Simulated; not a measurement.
# ZnSb: the cost of one run

All numbers below are computed with an electronic-structure code (DFT, PBE, no spin polarisation, plane waves, PAW).

### Step 1. The cell

Symmetry: F-43m, No. 216, cubic system. The conventional cell has a = 5.926 Å, b = 5.926 Å, c = 5.926 Å, α = 90.00°, β = 90.00°, γ = 90.00°. Zn (site symmetry -43m) is surrounded by 4 Sb at 2.57 Å. Sb (site symmetry -43m) has 4 Zn at 2.57 Å as nearest neighbours.

Symmetry-reduced, conventional setting; the input below types the cell that was run:

```cif
data_structure
_symmetry_space_group_name_H-M 'F-43m'
_symmetry_Int_Tables_number 216
_cell_length_a 5.9258
_cell_length_b 5.9258
_cell_length_c 5.9258
_cell_angle_alpha 90.000
_cell_angle_beta 90.000
_cell_angle_gamma 90.000
_cell_volume 208.08
loop_
_atom_site_label
_atom_site_type_symbol
_atom_site_symmetry_multiplicity
_atom_site_Wyckoff_symbol
_atom_site_fract_x
_atom_site_fract_y
_atom_site_fract_z
_atom_site_occupancy
Zn1 Zn 4 a 0.00000 0.00000 0.00000 1
Sb1 Sb 4 d 0.25000 0.25000 0.75000 1
```

It is a restart: the density comes from an earlier run on this cell.

### Step 2. The run

input.yaml reads:

```yaml
crystal:
  lattice:
    - [0.0, 2.962888, 2.962888]
    - [2.962888, 0.0, 2.962888]
    - [2.962888, 2.962888, 0.0]
  atoms:
    - { symbol: Zn, position: [0.0, 0.0, 0.0] }
    - { symbol: Sb, position: [0.25, 0.25, 0.25] }
  symmetry: { tolerance: 0.0003 }
kpoints:
  mp_grid: { grid: [10, 10, 10], shift: [0, 0, 0] }
  band_path:
    path:
      - [0.0, 0.0, 0.0]
      - [-0.5, -0.5, 0.0]
      - [-0.375, -0.375, 0.25]
      - [-0.375, 0.0, 0.375]
      - [0.0, 0.0, 0.0]
      - [0.0, 0.0, 0.5]
      - [-0.5, -0.25, 0.25]
      - [-0.5, -0.5, 0.0]
    npoints: 8
magnetization:
  spin_polarized: false
scf:
  occupations: { method: fermi_dirac }
  lower_state_search: "off"
  max_iter: 200
hamiltonian:
  pseudopotentials: { kind: paw }
  xc: pbe
basis:
  ecutwfc: 420
  fft_grid_basis: typed
output:
  forces: true
  stress: true
  eigenvalues: true
  bader: true
  populations: true
  elf: true
  write_potential: true
  volumetric_format: npy
  dos:
    e_range: [-12, 8]
    de: 0.05
    projected: { site_lists: { Sb: [Sb], Zn: [Zn] } }
checkpoint:
  read: saved_state
```

Q: Estimate wall time and peak memory on 1 thread of an x86-64 CPU, shared host.

About 22 s, with a peak of 0.49 GiB.
